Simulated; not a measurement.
The calculation used DFT PBE, scalar-relativistic, plane waves, PAW. Cutoff 420 eV, Γ-centred meshes of about 0.25 Å⁻¹ or finer for metals and 0.3 Å⁻¹ for insulators (2π included), Gaussian smearing. No spin polarisation.

All energies are static (0 K, no zero-point motion).

Compare these two cells of Li2Ge4N, each relaxed at this level.

A.

```
Li Ge N
1.0
     3.98896    0.00000    0.00000
    -1.99448    3.45454    0.00000
     0.00000    0.00000    8.68565
Li Ge N
2 4 1
Direct
  0.33333 0.66667 0.00000
  0.66667 0.33333 0.00000
  0.00000 0.00000 0.23865
  0.00000 0.00000 0.76135
  0.33333 0.66667 0.64964
  0.33333 0.66667 0.35036
  0.00000 0.00000 0.00000
```

B.

```
Li Ge N
1.0
     3.92965    0.00000    0.00000
     0.00000    3.92965    0.00000
     0.00000    0.00000    7.28498
Li Ge N
2 4 1
Direct
  0.00000 0.50000 0.00000
  0.50000 0.00000 0.00000
  0.00000 0.00000 0.26818
  0.00000 0.00000 0.73182
  0.50000 0.50000 0.67109
  0.50000 0.50000 0.32891
  0.00000 0.00000 0.00000
```

Task: Which would you expect to be lower, and how large is the difference?

Result: B is lower, by 111 meV/atom. A has space group P-6m2 (No. 187), 17.1 Å³/atom and no gap on its mesh; B has space group P4/mmm (No. 123), 16.1 Å³/atom and no gap. Counting Ge or Li atoms around N (for each partner element, those within 1.25 times its shortest distance or 1.15 times the sum of covalent radii, where it is the nearest in units of that sum or under 1.3), A has N 8 and B has N 6. A holds Ge–Ge nets (shortest 2.50 Å); B holds Ge–Ge pairs (shortest 2.49 Å). The denser one is the lower, and pressure would at first widen the difference. In A, Li on its first site has 3 N at 2.30 Å, 3 Li at 2.30 Å and 8 Ge at 3.04–3.10 Å; Ge on its first site has 1 N at 2.07 Å and 3 Ge at 2.50 Å; N is surrounded by 2 Ge at 2.07 Å and 6 Li at 2.30 Å; 2 more sites not described. In B, Li is surrounded by 2 N at 1.96 Å, 4 Ge at 2.77 Å, 4 Li at 2.78 Å and 4 Ge at 3.10 Å; Ge on its first site has 1 N at 1.95 Å, 4 Li at 2.77 Å and 4 Ge at 2.81 Å; N is surrounded by 2 Ge at 1.95 Å and 4 Li at 1.96 Å; 1 more site not described. Both come from trial cells of a structure search.

B has imaginary phonons (to 126i cm⁻¹), so it is a saddle point at this level. A kick in its own cell came back all the same. Other cells relaxed within their symmetry can be saddle points.

Wall-clock times, where recorded: PBE cell relaxation (2 runs, 7 atoms), 71 s to 4.1 min each on one thread; PBE phonon run, 7.7 min on 3 threads. They ran on Arm Neoverse V2. Launch command of the longest: `dft run input.yaml --threads 3 --pin off --max-ram 7680MiB --backend cpu --events-out ev --progress --plain --runs-dir out`. Each time covers all that its run computed. The hosts were shared with other jobs. The program was a development build.
